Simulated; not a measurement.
# MoWS4: the cost of one run

Computed with an electronic-structure code (DFT PBE, scalar-relativistic, plane waves, PAW, unless a step's input says otherwise).

2 further runs of the same task are left out: 1 that didn't finish, 1 set aside as unsound or not needed.

### 1 The system as given

Symmetry: P-6m2, No. 187, hexagonal system. Conventional cell: a = 3.186 Å, b = 3.186 Å, c = 14.846 Å, α = 90.00°, β = 90.00°, γ = 120.00°. Around Mo (site symmetry -6m2) lie 6 S at 2.41 Å. Around W (site symmetry -6m2) lie 6 S at 2.42 Å. S (site symmetry 3m) has 3 W at 2.42 Å as nearest neighbours. S (site symmetry 3m) has 3 Mo at 2.41 Å as nearest neighbours.

As a file:

```xyz
6
Lattice="3.1864 0.0000 0.0000 -1.5932 2.7595 0.0000 0.0000 0.0000 14.8464" Properties=species:S:1:pos:R:3 pbc="T T T"
Mo    1.5932    0.9198    0.0000
W     0.0000    1.8397    7.4232
S     1.5932    0.9198    5.8516
S     0.0000    1.8397    1.5622
S     1.5932    0.9198    8.9947
S     0.0000    1.8397   13.2842
```

It is the end of an earlier relaxation with the same method, from a generated guess; it is a trial structure. At a tolerance of 0.02 Å it has space group P-6m2 (No. 187); it has 21.76 Å³/atom, an uncorrected energy of -0.86 eV/atom over the elements and, on its mesh, gap 1.33 eV.

### 2 Point at V/V0 = 0.97

File input.yaml:

```yaml
crystal:
  lattice:
    - [3.1542089417, 0.0, 0.0]
    - [-1.5771044709, 2.7316250724, 0.0]
    - [0.0, 0.0, 14.6963796061]
  atoms:
    - { symbol: Mo, position: [0.6666666667, 0.3333333333, 0.0] }
    - { symbol: W, position: [0.3333333333, 0.6666666667, 0.5] }
    - { symbol: S, position: [0.6666666667, 0.3333333333, 0.3941453892] }
    - { symbol: S, position: [0.3333333333, 0.6666666667, 0.1052230974] }
    - { symbol: S, position: [0.6666666667, 0.3333333333, 0.6058546108] }
    - { symbol: S, position: [0.3333333333, 0.6666666667, 0.8947769026] }
basis:
  ecutwfc: 420
kpoints:
  mp_grid: { grid: [12, 12, 2] }
hamiltonian:
  xc: pbe
scf:
  occupations: { method: gaussian, width: 0.02 }
output:
  forces: true
  stress: true
  eigenvalues: true
relax:
  adjacent_minimum: "off"
  f_tol: 0.01
  max_steps: 30
  cell: { stress_tol: 0.1, fix: [volume] }
```

The run is started by

```console
dft run input.yaml --threads 1 --pin off --max-ram 2560MiB --backend cpu --events-out ev --progress --plain --runs-dir out
```

Q: Estimate wall time and peak memory on 1 thread of Intel Xeon 6975P-C (Granite Rapids), shared host.

About 35 s, with a peak of 0.46 GiB.
